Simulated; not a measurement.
Is this Mg5CdO6 stable against decomposition?

The calculation used an electronic-structure code, DFT PBE, scalar-relativistic, plane waves, PAW. Settings: cutoff 420 eV, Γ-centred meshes spaced at most about 0.3 Å⁻¹, and about 0.25 Å⁻¹ or finer for metals (2π included), Gaussian smearing. No spin polarisation.

The zero of energy is the elements' standard structures at the same level (O₂ as a molecule); no fitted shifts are applied.

All energies are static (0 K, no zero-point motion).

The competitors are the elements and 14 reference phases of this chemical system (from databases or known types, among them CdO, CdO2, Mg15Cd, Mg2Cd, Mg3Cd, Mg5Cd, Mg7Cd, MgCd), relaxed at the same level; other known phases may be missing.

The candidate was reached from: Mg and Cd ordered on rock salt sites.

```
Mg Cd O
1.0
     3.09663    0.00000    0.00000
     0.00000    3.09663    0.00000
     0.00000    0.00000   13.12088
Mg Cd O
5 1 6
Direct
  0.00000 0.00000 0.00000
  0.50000 0.50000 0.15876
  0.00000 0.00000 0.32003
  0.00000 0.00000 0.67997
  0.50000 0.50000 0.84123
  0.50000 0.50000 0.50000
  0.00000 0.00000 0.15937
  0.50000 0.50000 0.31718
  0.00000 0.00000 0.50000
  0.50000 0.50000 0.68282
  0.00000 0.00000 0.84063
  0.50000 0.50000 0.00000
```

Problem. Is it stable, and against what?

Solution. Not stable. Its formation energy is -2.339 eV/atom. The lowest competing mixture at this composition is this:

```json
{"phase": "CdO", "space group": "Fm-3m (No. 225)", "source": "textbook type", "share of atoms": "0.1667", "ΔE_f (eV/atom)": "-1.010"}
{"phase": "MgO", "space group": "Fm-3m (No. 225)", "source": "Materials Project", "share of atoms": "0.8333", "ΔE_f (eV/atom)": "-2.685"}
```

The mixture lies at -2.406 eV/atom, and the candidate lies 67 meV/atom above it. The candidate matches no cell in the subsets of the Crystallography Open Database and the Materials Project at hand. Checks: imaginary modes on a 2×2×1 q mesh (to 111i cm⁻¹). So it is a saddle point, neither stable nor metastable.
